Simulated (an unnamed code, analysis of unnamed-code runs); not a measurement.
# Charge-transition level of the Mn on the Ga site in GaP (PBE+U)

Aim: the charge-transition level of the Mn on the Ga site in GaP, to be set beside the measurement. Set-up: PBE+U, 64-site cell, PBE lattice, 420 eV, k: the single point 1/4 1/4 1/4 then 2x2x2 shifted 0.5 0.5 0.5, U 3 eV on Mn d. The model is a cell of 64 host atoms with 1 Ga taken out and 1 Mn put in. The level is the Fermi energy at which two charge states have equal formation energy, after a correction for the images of the charge. A Hubbard U on the impurity's d shell is the cheap way to lessen its self-interaction.

**The experiment.** (0/-1) level above the valence-band top: 0.4 eV, by temperature-dependent Hall effect (quoted in “Electronic structure of transition-atom impurities in GaP”, 1985, V. A. Singh and Alex Zunger, quoting earlier work (1976)).

Main program and level: unnamed code; plane-wave PAW DFT, PBE+U; relaxation of all atoms of a defect supercell.

## Step 1: Set-up

The cell holds 64 atoms: 31 Ga, 32 P and 1 Mn. Cell: a = 11.010 Å, b = 11.010 Å, c = 11.010 Å, α = 90.0°, β = 90.0°, γ = 90.0°. It derives from GaP (space group F-43m). Nearest the centre at fractional (0.500, 0.500, 0.500): Mn57 at 0.00 Å, P23 at 2.38 Å, P38 at 2.38 Å, P16 at 2.38 Å, P61 at 2.38 Å, Ga58 at 3.89 Å, Ga60 at 3.89 Å, Ga59 at 3.89 Å.

The host's primitive cell comes from a first run (plane-wave PAW DFT, PBE; relaxation of the host's cell and atoms): vectors of 3.893, 3.893 and 3.893 Å. That is 20.86 Å³ an atom, 3.0 % over the diffraction cell's volume. The supercell is built on it.

## Step 2: Relaxation, charge 0

Every later number rests on the structure around the defect, so the atoms are relaxed at the host's lattice first.

Contents of relax0/input.yaml:

```yaml
relax:
  f_tol: 0.02
  max_steps: 80
  random_displacement: { amplitude: 0.05, seed: 245 }
crystal:
  lattice:
    - [11.01025697, 0.0, 0.0]
    - [0.0, 0.0, -11.01025697]
    - [0.0, 11.01025697, 0.0]
  atoms:
    - { symbol: Ga, position: [0.0, 0.0, 0.0] }
    - { symbol: Ga, position: [0.0, 0.25, 0.25] }
    - { symbol: Ga, position: [0.25, 0.0, 0.25] }
    - { symbol: Ga, position: [0.25, 0.25, 0.0] }
    - { symbol: P, position: [0.125, 0.125, 0.125] }
    - { symbol: P, position: [0.125, 0.375, 0.375] }
    - { symbol: P, position: [0.375, 0.125, 0.375] }
    - { symbol: P, position: [0.375, 0.375, 0.125] }
    - { symbol: Ga, position: [0.0, 0.0, 0.5] }
    - { symbol: Ga, position: [0.0, 0.25, 0.75] }
    - { symbol: Ga, position: [0.25, 0.0, 0.75] }
    - { symbol: Ga, position: [0.25, 0.25, 0.5] }
    - { symbol: P, position: [0.125, 0.125, 0.625] }
    - { symbol: P, position: [0.125, 0.375, 0.875] }
    - { symbol: P, position: [0.375, 0.125, 0.875] }
    - { symbol: P, position: [0.375, 0.375, 0.625] }
    - { symbol: Ga, position: [0.0, 0.5, 0.0] }
    - { symbol: Ga, position: [0.0, 0.75, 0.25] }
    - { symbol: Ga, position: [0.25, 0.5, 0.25] }
    - { symbol: Ga, position: [0.25, 0.75, 0.0] }
    - { symbol: P, position: [0.125, 0.625, 0.125] }
    - { symbol: P, position: [0.125, 0.875, 0.375] }
    - { symbol: P, position: [0.375, 0.625, 0.375] }
    - { symbol: P, position: [0.375, 0.875, 0.125] }
    - { symbol: Ga, position: [0.0, 0.5, 0.5] }
    - { symbol: Ga, position: [0.0, 0.75, 0.75] }
    - { symbol: Ga, position: [0.25, 0.5, 0.75] }
    - { symbol: Ga, position: [0.25, 0.75, 0.5] }
    - { symbol: P, position: [0.125, 0.625, 0.625] }
    - { symbol: P, position: [0.125, 0.875, 0.875] }
    - { symbol: P, position: [0.375, 0.625, 0.875] }
    - { symbol: P, position: [0.375, 0.875, 0.625] }
    - { symbol: Ga, position: [0.5, 0.0, 0.0] }
    - { symbol: Ga, position: [0.5, 0.25, 0.25] }
    - { symbol: Ga, position: [0.75, 0.0, 0.25] }
    - { symbol: Ga, position: [0.75, 0.25, 0.0] }
    - { symbol: P, position: [0.625, 0.125, 0.125] }
    - { symbol: P, position: [0.625, 0.375, 0.375] }
    - { symbol: P, position: [0.875, 0.125, 0.375] }
    - { symbol: P, position: [0.875, 0.375, 0.125] }
    - { symbol: Ga, position: [0.5, 0.0, 0.5] }
    - { symbol: Ga, position: [0.5, 0.25, 0.75] }
    - { symbol: Ga, position: [0.75, 0.0, 0.75] }
    - { symbol: Ga, position: [0.75, 0.25, 0.5] }
    - { symbol: P, position: [0.625, 0.125, 0.625] }
    - { symbol: P, position: [0.625, 0.375, 0.875] }
    - { symbol: P, position: [0.875, 0.125, 0.875] }
    - { symbol: P, position: [0.875, 0.375, 0.625] }
    - { symbol: Ga, position: [0.5, 0.5, 0.0] }
    - { symbol: Ga, position: [0.5, 0.75, 0.25] }
    - { symbol: Ga, position: [0.75, 0.5, 0.25] }
    - { symbol: Ga, position: [0.75, 0.75, 0.0] }
    - { symbol: P, position: [0.625, 0.625, 0.125] }
    - { symbol: P, position: [0.625, 0.875, 0.375] }
    - { symbol: P, position: [0.875, 0.625, 0.375] }
    - { symbol: P, position: [0.875, 0.875, 0.125] }
    - { symbol: Mn, position: [0.5, 0.5, 0.5], spin: 4.0 }
    - { symbol: Ga, position: [0.5, 0.75, 0.75] }
    - { symbol: Ga, position: [0.75, 0.5, 0.75] }
    - { symbol: Ga, position: [0.75, 0.75, 0.5] }
    - { symbol: P, position: [0.625, 0.625, 0.625] }
    - { symbol: P, position: [0.625, 0.875, 0.875] }
    - { symbol: P, position: [0.875, 0.625, 0.875] }
    - { symbol: P, position: [0.875, 0.875, 0.625] }
  host:
    repeats: [2, 2, 2]
    atoms:
      - { symbol: Ga, position: [0.0, 0.0, 0.0] }
      - { symbol: Ga, position: [0.0, 0.5, 0.5] }
      # ... 6 more atoms of the perfect host
basis:
  ecutwfc: 420
  xc_grid: 2
hamiltonian:
  xc: pbe
  hubbard: { sites: [{ species: Mn, l: d, u_eff: 3.0 }] }
kpoints:
  mp_grid: { grid: [1, 1, 1], shift: [0.25, 0.25, 0.25] }
magnetization:
  spin_polarized: true
  initial_magnetization: 4
  spin_locking: { lock_magnetization: hard }
scf:
  occupations: { method: fermi_dirac, width: 0.01 }
  max_iter: 120
output:
  forces: true
  charged_corrections:
    epsilon: 10.62
    static_epsilon: 12.85
    defect_position: [0.5, 0.5, 0.5]
checkpoint:
  write: "../relax0.run"
  compress: false
  write_wavefunctions: true
  write_every: 100000
```

Launch:

```console
$ dft run input.yaml --threads 8 --pin off --max-ram 14131MiB --backend cpu --events-out ev --progress --plain --runs-dir out
```

Numbers of over 12 decimals in the logs are rounded to 6 here.

The program printed:

```text
[... repeated set-up lines and file paths are left out, and long positions are rounded to six places ...]
Ga: projections on atomic orbitals take those of the free atom [Ar] 3d10 4s2 4p1, of charge +0.00 (hamiltonian.pseudopotentials.projection_atoms); the dataset's partial waves leave at most 1.1e-6 of an orbital's norm unspanned inside its sphere
P: projections on atomic orbitals take those of the free atom [Ne] 3s2 3p3, of charge +0.00 (hamiltonian.pseudopotentials.projection_atoms); the dataset's partial waves leave at most 1.0e-7 of an orbital's norm unspanned inside its sphere
Mn: projections on atomic orbitals take those of the free atom [Ne] 3s2 3p6 3d5 4s2, of charge +0.00 (hamiltonian.pseudopotentials.projection_atoms); the dataset's partial waves leave at most 9.0e-7 of an orbital's norm unspanned inside its sphere
Engine: dft, aarch64-unknown-linux-gnu
Pseudopotentials: kind: paw
Pseudopotential: Ga, paw, valence charge 13, recommended cutoff 420 eV (normal), Ga.paw
Pseudopotential: P, paw, valence charge 5, recommended cutoff 420 eV (normal), P.paw
Pseudopotential: Mn, paw, valence charge 15, recommended cutoff 420 eV (normal), Mn.paw
Functional definition: PBE
  parameter kappa = 0.804
  parameter beta = 0.066725
  exchange = pbe_x(kappa = kappa, mu = beta*pi^2/3)
  correlation = pbe_c(beta = beta)
Crystal: 64 atoms, lattice volume = 1334.727 Å³
Basis set: ecut = 420 eV, 26001 PW (Γ), exchange–correlation on 150×150×150 points (8 copies of the dense FFT grid, shifted against one another)
Bands: 355, of which v1, the nominal top of the filled ones, is band 289 counted from 1 (288 counted from 0)
Symmetry: 1 space group operations
k-points: 1
Non-local potential: Ga, projectors of the file, l = 0: 2, l = 1: 2, l = 2: 3, l = 3: 1
Non-local potential: P, projectors of the file, l = 0: 2, l = 1: 2, l = 2: 2
Non-local potential: Mn, projectors of the file, l = 0: 3, l = 1: 2, l = 2: 3, l = 3: 1
PAW form: soft (Blöchl's): semilocal exchange-correlation on the pseudo side does not see the compensation charge
PAW one-centre angular grid: Ga, 590 points (default); XC on 64 Gauss nodes
PAW one-centre angular grid: P, 110 points (default); XC on 64 Gauss nodes
PAW one-centre angular grid: Mn, 590 points (default); XC on 64 Gauss nodes
Initial density: superposition of atomic densities (chi_scale 0.1, normalization cell, long waves kept (reshape's long-wave potential 0.21 eV rms))
Starting moments: Σ|m| = 4 μB on 1 of 64 sites
Initial wavefunctions: pseudopotential atomic-orbital guess
Functional: x = pbe(κ = 0.804, μ = 0.219515), c = pbe(β = 0.066725)
SCF iter   1: F=—  HF=-145392.617989 eV  |F-HF|=—  |Δ(HF+E_count)|=         —  Δρ=6.22e-2 (↑2.72e-2 ↓6.22e-2)  dr2=1.78e2  dr2_m=5.58e0  M=4.000 μB ∫|m|=4.024 μB  β_m=0.30  ethr=3.10e-3  ⟨swp⟩=7.0  Hψ=2873  notcnv=0
preconditioner: auto → Resta (q_TF=auto, 2.373 Å⁻¹)  ε∞=4.4  [insulator: Δε(μ)=0.072 eV  Ē_g=13.078 eV  σ=0.010 eV  W_gap=0.95  n_scr=304 (ndim 8)  ℏωp=24.3 eV  f_vac=0.000  D(μ)=5.35/eV (n_scr^D=18)  ε∞_Penn≈4.4]
spin=Collinear: Resta preconditioning applied to the charge; magnetization (m = ρ↑ − ρ↓) channel mixes plain (no charge-response kernel on spin).
SCF iter   2: F=—  HF=-145389.983276 eV  |F-HF|=—  |Δ(HF+E_count)|=    2.63e0  Δρ=5.95e-2 (↑5.95e-2 ↓2.97e-2)  dr2=1.31e2  dr2_m=3.38e0  M=4.000 μB ∫|m|=4.191 μB  β_m=0.25  ethr=3.10e-3  ⟨swp⟩=4.0  Hψ=1438  notcnv=0  defer=115
SCF iter   3: F=—  HF=-145380.056196 eV  |F-HF|=—  |Δ(HF+E_count)|=    9.93e0  Δρ=2.02e-2 (↑1.54e-2 ↓2.02e-2)  dr2=1.24e1  dr2_m=1.15e0  M=4.000 μB ∫|m|=4.874 μB  β_m=0.31  ethr=3.10e-3  ⟨swp⟩=5.0  Hψ=1753  notcnv=0  defer=114
SCF iter   4: F=—  HF=-145378.782845 eV  |F-HF|=—  |Δ(HF+E_count)|=    1.27e0  Δρ=1.34e-2 (↑1.30e-2 ↓1.34e-2)  dr2=5.81e0  dr2_m=7.95e-1  M=4.000 μB ∫|m|=5.016 μB  β_m=0.64  ethr=2.15e-3  ⟨swp⟩=3.0  Hψ=791  notcnv=0  defer=120
SCF iter   5: F=—  HF=-145378.448973 eV  |F-HF|=—  |Δ(HF+E_count)|=   3.34e-1  Δρ=7.51e-3 (↑5.26e-3 ↓7.51e-3)  dr2=1.49e0  dr2_m=2.28e-1  M=4.000 μB ∫|m|=5.180 μB  β_m=0.57  ethr=1.01e-3  ⟨swp⟩=4.0  Hψ=1014  notcnv=0  defer=121
SCF iter   6: F=—  HF=-145378.261164 eV  |F-HF|=—  |Δ(HF+E_count)|=   1.88e-1  Δρ=2.62e-3 (↑2.61e-3 ↓2.62e-3)  dr2=1.03e-1  dr2_m=6.52e-2  M=4.000 μB ∫|m|=5.312 μB  β_m=0.60  ethr=2.58e-4  ⟨swp⟩=3.5  Hψ=1299  notcnv=0  defer=123
SCF iter   7: F=—  HF=-145378.299552 eV  |F-HF|=—  |Δ(HF+E_count)|=         —  Δρ=1.55e-3 (↑1.55e-3 ↓1.55e-3)  dr2=1.35e-2  dr2_m=2.74e-2  M=4.000 μB ∫|m|=5.363 μB  β_m=0.60  ethr=1.79e-5  ⟨swp⟩=3.5  Hψ=1295  notcnv=0  defer=123
Mixer restart at iter 7: flushing history
SCF iter   8: F=—  HF=-145378.317412 eV  |F-HF|=—  |Δ(HF+E_count)|=   1.79e-2  Δρ=9.07e-4 (↑9.07e-4 ↓8.86e-4)  dr2=5.39e-3  dr2_m=9.05e-3  M=4.000 μB ∫|m|=5.396 μB  β_m=0.80  ethr=2.34e-6  ⟨swp⟩=3.5  Hψ=1199  notcnv=0  defer=123
SCF iter   9: F=—  HF=-145378.330538 eV  |F-HF|=—  |Δ(HF+E_count)|=   1.31e-2  Δρ=2.93e-4 (↑2.59e-4 ↓2.93e-4)  dr2=3.02e-3  dr2_m=1.32e-4  M=4.000 μB ∫|m|=5.436 μB  β_m=0.65  ethr=9.32e-7  ⟨swp⟩=2.5  Hψ=1240  notcnv=0  defer=123
SCF iter  10: F=—  HF=-145378.328811 eV  |F-HF|=—  |Δ(HF+E_count)|=   1.73e-3  Δρ=6.82e-5 (↑6.82e-5 ↓5.61e-5)  dr2=1.86e-4  dr2_m=7.62e-6  M=4.000 μB ∫|m|=5.442 μB  β_m=0.73  ethr=5.23e-7  ⟨swp⟩=2.5  Hψ=1177  notcnv=0  defer=123
SCF iter  11: F=—  HF=-145378.329034 eV  |F-HF|=—  |Δ(HF+E_count)|=   2.23e-4  Δρ=8.27e-5 (↑8.27e-5 ↓4.04e-5)  dr2=2.39e-4  dr2_m=8.69e-6  M=4.000 μB ∫|m|=5.443 μB  β_m=0.73  ethr=3.21e-8  ⟨swp⟩=3.0  Hψ=1274  notcnv=0  defer=123
SCF iter  12: F=—  HF=-145378.329051 eV  |F-HF|=—  |Δ(HF+E_count)|=   1.71e-5  Δρ=2.22e-5 (↑2.22e-5 ↓1.64e-5)  dr2=2.70e-5  dr2_m=3.80e-7  M=4.000 μB ∫|m|=5.443 μB  β_m=0.76  ethr=3.21e-8  ⟨swp⟩=2.5  Hψ=1173  notcnv=0  defer=123
SCF iter  13: F=-145378.329071 eV  HF=-145378.329071 eV  |F-HF|=4.23e-7  |Δ(HF+E_count)|=   2.04e-5  Δρ=8.02e-6 (↑8.02e-6 ↓7.23e-6)  dr2=4.33e-6  dr2_m=2.51e-8  M=4.000 μB ∫|m|=5.444 μB  ethr=1.73e-9  ⟨swp⟩=4.0  Hψ=2016  notcnv=0
SCF 1 converged in 13 iterations: F = -145378.329071 eV  dr2 = 4.33e-6
  greatest PAW one-centre occupation: 1.002 electrons in one spin orbital (limit 2), on the Mn atom at site 56 (counted from 0), in its partial waves of l = 1
relax step   1: F+E_penalty+E_count = -145378.32907080 eV  Δ(F+E_penalty+E_count) = +0.000e0 eV  max|allowed force component| = 9.314e-1 eV/Å  Δτ_max = 0.0000 Å  (13 SCF iters, dr2 threshold 1.00e-5 eV, accepted)
[... the SCF cycles and remarks between the steps are left out from here to the last step ...]
relax step   2: F+E_penalty+E_count = -145379.07098361 eV  Δ(F+E_penalty+E_count) = -7.419e-1 eV  max|allowed force component| = 2.791e-1 eV/Å  Δτ_max = 0.0669 Å  (6 SCF iters, dr2 threshold 5.42e-5 eV, accepted)
relax step   3: F+E_penalty+E_count = -145379.16330364 eV  Δ(F+E_penalty+E_count) = -9.232e-2 eV  max|allowed force component| = 5.089e-2 eV/Å  Δτ_max = 0.0517 Å  (7 SCF iters, dr2 threshold 4.87e-6 eV, accepted)
SCF iter   1: F=—  HF=-145379.167896 eV  |F-HF|=—  |Δ(HF+E_count)|=         —  Δρ=3.03e-4 (↑3.03e-4 ↓2.98e-4)  dr2=1.90e-3  dr2_m=9.18e-5  M=4.000 μB ∫|m|=5.530 μB  β_m=0.30  ethr=3.78e-6  ⟨swp⟩=6.5  Hψ=1963  notcnv=0  defer=123
SCF iter   2: F=—  HF=-145379.166819 eV  |F-HF|=—  |Δ(HF+E_count)|=   1.08e-3  Δρ=2.14e-4 (↑2.13e-4 ↓2.14e-4)  dr2=9.33e-4  dr2_m=4.64e-5  M=4.000 μB ∫|m|=5.530 μB  β_m=0.65  ethr=3.29e-7  ⟨swp⟩=2.0  Hψ=958  notcnv=0  defer=123
SCF iter   3: F=—  HF=-145379.166840 eV  |F-HF|=—  |Δ(HF+E_count)|=   2.04e-5  Δρ=2.71e-5 (↑2.71e-5 ↓2.29e-5)  dr2=3.77e-5  dr2_m=8.40e-7  M=4.000 μB ∫|m|=5.530 μB  β_m=0.66  ethr=1.61e-7  ⟨swp⟩=2.0  Hψ=1165  notcnv=0  defer=123
SCF iter   4: F=—  HF=-145379.166841 eV  |F-HF|=—  |Δ(HF+E_count)|=   1.03e-6  Δρ=1.82e-5 (↑1.82e-5 ↓1.10e-5)  dr2=1.32e-5  dr2_m=4.18e-7  M=4.000 μB ∫|m|=5.530 μB  β_m=0.61  ethr=6.53e-9  ⟨swp⟩=3.0  Hψ=1187  notcnv=0  defer=123
SCF iter   5: F=—  HF=-145379.166840 eV  |F-HF|=—  |Δ(HF+E_count)|=   8.42e-7  Δρ=6.86e-6 (↑6.86e-6 ↓4.83e-6)  dr2=1.68e-6  dr2_m=7.20e-8  M=4.000 μB ∫|m|=5.530 μB  β_m=0.61  ethr=2.28e-9  ⟨swp⟩=2.0  Hψ=1166  notcnv=0  defer=123
SCF iter   6: F=—  HF=-145379.166840 eV  |F-HF|=—  |Δ(HF+E_count)|=   2.11e-7  Δρ=2.57e-6 (↑2.57e-6 ↓2.12e-6)  dr2=2.71e-7  dr2_m=1.15e-8  M=4.000 μB ∫|m|=5.530 μB  β_m=0.64  ethr=2.91e-10  ⟨swp⟩=3.0  Hψ=1187  notcnv=0  defer=123
SCF iter   7: F=-145379.166840 eV  HF=-145379.166840 eV  |F-HF|=1.37e-8  |Δ(HF+E_count)|=   1.28e-7  Δρ=1.15e-6 (↑1.15e-6 ↓7.95e-7)  dr2=5.25e-8  dr2_m=3.79e-9  M=4.000 μB ∫|m|=5.530 μB  ethr=1.73e-11  ⟨swp⟩=4.0  Hψ=2018  notcnv=0
SCF 4 converged in 7 iterations: F = -145379.166840 eV  dr2 = 5.25e-8
relax step   4: F+E_penalty+E_count = -145379.16684024 eV  Δ(F+E_penalty+E_count) = -3.537e-3 eV  max|allowed force component| = 8.922e-3 eV/Å  Δτ_max = 0.0130 Å  (7 SCF iters, accepted)
NSCF: frozen V_eff on 1 k-points
the band table was solved once a step of the walk had ended and its energy, with any forces and stress, was formed, with the checks that follow a solve (1960 applications of the Hamiltonian). They found nothing against the state; [...]
SCF converged after 7 iterations
Stability checked in part: among states of this total moment the steps that led to this state did not find it unstable. No probe was made; neither looks for a lower state of another moment (fixed_total_moment; see scf.lower_state_search)
Magnetization: 4.0000 μB (291.0000 up, 287.0000 down)
Absolute magnetization: 5.5302 μB (∫|ρ↑−ρ↓|, with the PAW one-centre terms)
Spin contamination: 0.7720 ħ² per cell (⟨S²⟩ above its minimum at these occupations)
Per-site moments (μB) at R_I (Å): [(-0.00105577, 0.981777), (-7.687480432374159e-5, 0.980990), (5.0486683755549194e-5, 0.981167), [... 61 left out ...]
Free energy (F): -145379.166840 eV
Harris-Foulkes:  -145379.166840 eV  (|F-HF|=1.37e-8)
Internal energy: -145379.160524 eV  (E = F + TS)
E sigma→0 (E₀):  -145379.163682 eV
Entropy (-TS):   -0.006317 eV (-0.099 meV/atom)
Fermi energy:    6.747309 (↑ 6.747309, ↓ 7.463552) eV
--- Per-component energies (eV) ---
  E_band       = -2328.826472
  E_kinetic    = 6114.614707
  E_local      = -71578.706241  (includes V_loc(G=0)·N_el)
  E_nonlocal   = 14505.955166
  E_hartree    = 32908.893187
  E_xc         = -4212.347183
  E_vxc        = -3873.506054  (∫ρ·V_xc dr)
  E_hubbard    = 0.781638  (on-site DFT+U / exact-exchange correction)
  E_vhub       = -6.423056  (the Hubbard potential's part of the band-sum identity)
  E_paw        = -81186.819577  (= ΣΔE_a)
  E_vpaw       = -13308.540489  (= ΣTr[D̂ρ^β])
  E_aug_tail   = -0.002665  (compensation charges beyond the density's cutoff)
  E_ewald      = -41931.529556
  E_smearing   = -0.006317  (= −TS)
  E_closure    = 0.000000  (closes the sum)
  Σ components = -145379.166840   (vs F -145379.166840, Δ=0.00e0)
--- Forces (eV/Å), atoms counted from 1 ---
  atom   1  Ga     0.00203852     0.00003276    -0.00328061
  atom   2  Ga     0.00464430     0.00696294    -0.00243483
  [... 9 atoms left out ...]
  atom  12  Ga     0.00449956    -0.00119173     0.00059937
  [... 3 atoms left out ...]
  atom  16  P      0.00133491     0.00135258     0.00419024
  [... 2 atoms left out ...]
  atom  19  Ga     0.00576650     0.00313253     0.00164690
  [... 3 atoms left out ...]
  atom  23  P      0.00231614    -0.00238276     0.00016743
  [... 4 atoms left out ...]
  atom  28  Ga    -0.00372914     0.00152884    -0.00480245
  [... 9 atoms left out ...]
  atom  38  P      0.00110729    -0.00133246     0.00585247
  [... 3 atoms left out ...]
  atom  42  Ga     0.00077775    -0.00163180    -0.00280248
  [... 1 atom left out ...]
  atom  44  Ga     0.00562282    -0.00575751     0.00242941
  [... 12 atoms left out ...]
  atom  57  Mn    -0.00723939    -0.00892145     0.00446332
  [... 3 atoms left out ...]
  atom  61  P      0.00366001     0.00236543    -0.00021928
  [... 3 atoms left out ...]
  max |Σ_I F_I| component: 2.19e-5 eV/Å
--- Band table (eV) ---
  k-point 0 ↑: bands = ["-74.6775", "-43.4291", "-43.4243", "-43.3803", [... 347 left out ...] "11.6024", "11.6099", "11.6552", "11.6584"]
  k-point 0 ↓: bands = ["-70.1206", "-38.9852", "-38.9615", "-38.8762", [... 347 left out ...] "11.6275", "11.6337", "11.7185", "11.7252"]
Occupation matrices written to <dir>
--- The result so far, ahead of a search for a lower minimum behind the relaxation; the run's own can be another ---
--- Relaxed structure (4 steps of the walk, 4 accepted, 0 SCFs on fresh bases) ---
  F+E_penalty+E_count = -145379.16684024 eV   max|allowed force component| = 8.922e-3 eV/Å
  atoms:
    - { symbol: Ga, position: [-0.000150, -0.000392, 0.000207] }
    - { symbol: Ga, position: [0.000119, 0.250104, 0.250649] }
    [... 9 atoms left out ...]
    - { symbol: Ga, position: [0.249033, 0.248476, 0.500939] }
    [... 3 atoms left out ...]
    - { symbol: P, position: [0.372932, 0.369521, 0.627259] }
    [... 2 atoms left out ...]
    - { symbol: Ga, position: [0.249381, 0.501610, 0.249843] }
    [... 3 atoms left out ...]
    - { symbol: P, position: [0.371998, 0.626659, 0.372701] }
    [... 4 atoms left out ...]
    - { symbol: Ga, position: [0.249486, 0.750808, 0.498470] }
    [... 9 atoms left out ...]
    - { symbol: P, position: [0.626840, 0.369497, 0.373645] }
    [... 3 atoms left out ...]
    - { symbol: Ga, position: [0.499935, 0.248561, 0.750966] }
    [... 1 atom left out ...]
    - { symbol: Ga, position: [0.750733, 0.248569, 0.500201] }
    [... 12 atoms left out ...]
    - { symbol: Mn, position: [0.498473, 0.498943, 0.498842] }
    [... 3 atoms left out ...]
    - { symbol: P, position: [0.625957, 0.625167, 0.626390] }
    [... 67 atoms left out ...]
```

The job ended after 3 min (8 threads of Arm Neoverse V2, shared host; peak memory 4.8 GiB; 23 min of CPU time).

Relaxation path:

```tsv
step	energy less that of the first step (eV)	largest force component (eV/Å)
1	0.0000	0.9314
2	-0.7419	0.2791
3	-0.8342	0.0509
4	-0.8378	0.0089
```

The atoms that moved most (Å, from the sites as typed, ahead of the random displacement, the mean shift of all atoms taken out):

```tsv
atom	dx	dy	dz	length
P16	-0.020	0.023	0.053	0.061
P38	0.023	-0.017	0.053	0.061
P23	-0.030	-0.027	-0.025	0.048
Ga58	0.027	-0.002	-0.003	0.027
Ga59	-0.002	-0.002	-0.027	0.027
Ga60	-0.002	0.027	-0.004	0.027
Ga19	-0.004	-0.003	-0.025	0.025
Ga28	-0.003	-0.018	-0.016	0.025
```

Neighbours of Mn57 at the end:

```tsv
atom	distance (Å)
P23	2.418
P61	2.424
P38	2.435
P16	2.437
Ga19	3.878
Ga51	3.878
Ga27	3.879
Ga34	3.891
Ga12	3.892
Ga50	3.898
Ga28	3.899
Ga58	3.907
Ga60	3.907
Ga59	3.910
Ga42	3.912
Ga44	3.913
```

This step gave:

| Property | Result |
| --- | --- |
| free energy | -145379.1668 eV |
| smearing term TS | 0.006317 eV |
| total moment | 4 μB |
| integral of the absolute spin density | 5.530 μB |
| spin contamination | 0.7720 |

The relaxation ends 13 meV an atom lower than the displaced start, with a largest force component of 0.0089 eV/Å.

[end of part 1 of 2]

[Logs are printed without paths, hosts, clocks, repeated set-up lines and the standing remarks that a program may print on its own settings, such as how far it seeks lower states.]

[Hosts, paths, dates, database ids (printed as entryN), source tags and the programs' standing remarks are cut or masked in the printed files.]

[For some hosts the program warned that the k-mesh of the response run may be too coarse for force constants and the static dielectric constant; such warnings are not shown here.]
